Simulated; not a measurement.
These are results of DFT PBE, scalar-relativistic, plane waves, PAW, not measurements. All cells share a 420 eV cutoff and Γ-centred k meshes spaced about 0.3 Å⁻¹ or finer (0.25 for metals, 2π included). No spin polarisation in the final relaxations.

Temperature and zero-point effects are left out. All come from trial cells, and lower structures may exist.

Task: These unrelaxed guesses for HfPb5O2 are each relaxed within their symmetry. Order them by the energy at which they end, lowest first.
A.

```cif
data_structure
_symmetry_space_group_name_H-M 'P-4m2'
_symmetry_Int_Tables_number 115
_cell_length_a 3.5500
_cell_length_b 3.5500
_cell_length_c 14.5000
_cell_angle_alpha 90.000
_cell_angle_beta 90.000
_cell_angle_gamma 90.000
_cell_volume 182.74
loop_
_atom_site_label
_atom_site_type_symbol
_atom_site_symmetry_multiplicity
_atom_site_Wyckoff_symbol
_atom_site_fract_x
_atom_site_fract_y
_atom_site_fract_z
_atom_site_occupancy
Hf1 Hf 1 a 0.00000 0.00000 0.00000 1
Pb1 Pb 2 f 0.50000 0.50000 0.17500 1
Pb2 Pb 2 e 0.00000 0.00000 0.66000 1
Pb3 Pb 1 c 0.50000 0.50000 0.50000 1
O1 O 2 g 0.50000 0.00000 0.92400 1
```

B.

```cif
data_structure
_symmetry_space_group_name_H-M 'P-3m1'
_symmetry_Int_Tables_number 164
_cell_length_a 3.4000
_cell_length_b 3.4000
_cell_length_c 18.3000
_cell_angle_alpha 90.000
_cell_angle_beta 90.000
_cell_angle_gamma 120.000
_cell_volume 183.21
loop_
_atom_site_label
_atom_site_type_symbol
_atom_site_symmetry_multiplicity
_atom_site_Wyckoff_symbol
_atom_site_fract_x
_atom_site_fract_y
_atom_site_fract_z
_atom_site_occupancy
Hf1 Hf 1 a 0.00000 0.00000 0.00000 1
Pb1 Pb 2 c 0.00000 0.00000 0.17000 1
Pb2 Pb 2 d 0.66667 0.33333 0.66500 1
Pb3 Pb 1 b 0.00000 0.00000 0.50000 1
O1 O 2 d 0.66667 0.33333 0.94800 1
```

Result: B (ends in P-3m1, 0 meV/atom), A (ends in P-4m2, 74 meV/atom).

These runs have no spin–orbit coupling, which can matter for Hf and Pb. Cells relaxed within their symmetry can be saddle points. Some candidate types were left out of the draw beforehand, so a known form may be missing.

Cost: 4 of the runs behind this (PBE cell relaxation; inputs of 8 atoms) needed 49 s to 6.6 min of wall time each, on one thread of AMD EPYC 7R43 (Zen 3). Launch command: `dft run input.yaml --threads 1 --pin off --max-ram 2560MiB --backend cpu --events-out ev --progress --plain --runs-dir out`. The hosts were shared with other jobs. The program was a development build.
